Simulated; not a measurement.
Computed with DFT PBE, scalar-relativistic, plane waves, PAW. Settings: cutoff 420 eV, Γ-centred meshes spaced at most about 0.3 Å⁻¹, and about 0.25 Å⁻¹ or finer for metals (2π included), Gaussian smearing. No spin polarisation.

Each guess is relaxed in cell and atoms at zero pressure, on a coarse mesh first where it starts far from rest and then on a converged one. The steps can't lower the symmetry of the start, but it can rise. Energies are static (0 K, no zero-point motion).

Two unrelaxed guesses for ZnSn₂N₃:

A.

```cif
data_structure
_symmetry_space_group_name_H-M 'R-3m:H'
_symmetry_Int_Tables_number 166
_cell_length_a 5.3686
_cell_length_b 5.3686
_cell_length_c 12.7442
_cell_angle_alpha 90.000
_cell_angle_beta 90.000
_cell_angle_gamma 120.000
_cell_volume 318.10
loop_
_atom_site_label
_atom_site_type_symbol
_atom_site_symmetry_multiplicity
_atom_site_Wyckoff_symbol
_atom_site_fract_x
_atom_site_fract_y
_atom_site_fract_z
_atom_site_occupancy
Zn1 Zn 3 a 0.00000 0.00000 0.00000 1
Sn1 Sn 6 c 0.33333 0.66667 0.29044 1
N1 N 9 d 0.83333 0.16667 0.16667 1
```

B.

```cif
data_structure
_symmetry_space_group_name_H-M 'P6/mmm'
_symmetry_Int_Tables_number 191
_cell_length_a 5.8213
_cell_length_b 5.8213
_cell_length_c 3.2698
_cell_angle_alpha 90.000
_cell_angle_beta 90.000
_cell_angle_gamma 120.000
_cell_volume 95.96
loop_
_atom_site_label
_atom_site_type_symbol
_atom_site_symmetry_multiplicity
_atom_site_Wyckoff_symbol
_atom_site_fract_x
_atom_site_fract_y
_atom_site_fract_z
_atom_site_occupancy
Zn1 Zn 1 a 0.00000 0.00000 0.00000 1
Sn1 Sn 2 c 0.33333 0.66667 0.00000 1
N1 N 3 g 0.50000 0.00000 0.50000 1
```

Question: Which guess leads to the lower structure, and by how much?

Answer: A ends lower, by 94 meV/atom. A: R-3m at 17.7 Å³/atom → R-3m at 14.0 Å³/atom; B: P6/mmm at 16.0 Å³/atom → P6/mmm at 14.6 Å³/atom. Counting N atoms around Sn and Zn (those within 1.25 times the shortest such distance or 1.15 times the sum of covalent radii; the shortest distance is added where it is long for a bond), the end of A has Zn 6, Sn 3 and the end of B has Zn 12 from 3.3 Å, Sn 6. End of A. Conventional cell: a = 5.944 Å, c = 8.262 Å. Zn has 6 N at 2.20 Å and 2 Sn at 2.69 Å; Sn has 3 N at 2.16 Å and 1 Zn at 2.69 Å; around N lie 2 Sn at 2.16 Å and 2 Zn at 2.20 Å. End of B. Conventional cell: a = 5.859 Å, c = 2.947 Å. Zn is surrounded by 2 Zn at 2.95 Å, 12 N at 3.28 Å and 6 Sn at 3.38 Å; Sn is surrounded by 6 N at 2.24 Å, 2 Sn at 2.95 Å, 3 Zn at 3.38 Å and 3 Sn at 3.38 Å; N is surrounded by 4 Sn at 2.24 Å, 6 N at 2.93–2.95 Å and 4 Zn at 3.28 Å.

Cells without such a test can be saddle points. Shaken at random and relaxed again, the end of B falls into a cell with space group P1 (No. 1), 0.76 eV/atom lower, so it is a saddle point or a shallow minimum. Neither end is the lowest form computed: that has Zn and Sn ordered on zinc blende sites, space group Imm2 (No. 44) and lies 0.70 eV/atom below the better end. Even the lowest of the cells shown lies +0.95 eV/atom against the elements. In R-3m, P6/mmm an odd number of electrons in the primitive cell allows no gap without spin; a larger cell or a magnetic state could open one. Some types were kept out of the candidates beforehand, so the set may lack a known form.
